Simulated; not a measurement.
**Two states of VO2**

```xyz
6
Lattice="4.5286 0.0000 0.0000 0.0000 4.5286 0.0000 0.0000 0.0000 2.9769" Properties=species:S:1:pos:R:3 pbc="T T T"
V     0.0000    0.0000    0.0000
V     2.2643    2.2643    1.4885
O     1.3767    1.3767    0.0000
O     3.1519    3.1519    0.0000
O     3.6410    0.8876    1.4885
O     0.8876    3.6410    1.4885
```

Method: PBE, with U_eff = 3.9 eV on V d (all-electron-ortho-atomic projectors); PAW, plane waves to 420 eV, 5×5×8 Γ-centred mesh, fermi-dirac occupations (width 0.1 eV), atoms fixed.

State A: V1 up, V2 up (collinear spin). State B: V1 up, V2 down (collinear spin).

**Question.** Compare the two self-consistent states.

**Answer.** State A is lower by 6.3 meV an atom at zero smearing.

```
state  free energy (meV/atom)  largest moment in a small sphere (μB)  net moment (μB/cell)  gap on mesh (eV)  pressure (GPa)  largest force (eV/Å)
    A                     0.0                                   0.89                  2.00              1.09             0.9                  0.48
    B                     6.3                                   0.83                  0.00              1.42             0.8                  0.49
```

Origin: a known structure type with other elements, at an estimated volume, so it need not be a known compound. Caveats: an odd or shifted mesh can miss the band edges, so this level's true gap may be smaller.

Run times: two timed runs behind this (inputs of 6 atoms) needed 61 s of wall time each, on one thread (processor not recorded). The program was a development build.
